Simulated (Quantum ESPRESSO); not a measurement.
CuO:

```
Cu O
1.0
     3.17953    0.00000    0.00000
    -1.58977    2.75356    0.00000
     0.00000    0.00000    4.43149
Cu O
2 2
Cartesian
  0.0000 0.0000 0.0000
  0.0000 0.0000 2.2157
  0.0000 1.8357 1.1079
  1.5898 0.9179 3.3236
```

Measurements of this composition are mostly on another form, of space group No. 15.

Program: Quantum ESPRESSO 7.5. Alike in all runs: no spin polarisation; cell as given; smearing fermi-dirac 0.05 eV.

Order these runs on this cell by their pressure, lowest first.
A. level LDA; potentials or basis JTH 2.0 LDA; k mesh 10 × 10 × 6; cutoff (eV) 735; SCF threshold 8e-10 Ry; form of the LDA correlation PW92; mesh quality not flagged
B. level r2SCAN; potentials or basis SG15 PBE 1.2; k mesh 8 × 8 × 4; cutoff (eV) 1197; symmetry off; SCF threshold 1e-08 Ry; mesh quality coarse
C. level PBE; potentials or basis SG15 PBE 1.2; k mesh 3 × 3 × 2; cutoff (eV) 1197; SCF threshold 8e-10 Ry; mesh quality coarse

A (-10.0 GPa), B (-2.0 GPa), C (4.9 GPa).

Caveats: some runs use coarse meshes; the run has no spin polarisation; the potentials were made for another functional, which shifts forces and pressure (some runs).

Not every run made on this cell is shown here.

Wall time of the runs with 4 atoms in the input: PBE single point, 7.8 s on 2 MPI ranks of Arm Neoverse V2; LDA band structure, 2.2 min on one thread of Intel Xeon Platinum 8259CL (Skylake/Cascade Lake); r2SCAN band structure, 20 min on one thread of Arm Neoverse V2. The times give a sense of scale, and aren't a controlled comparison. The hosts were shared with other jobs.
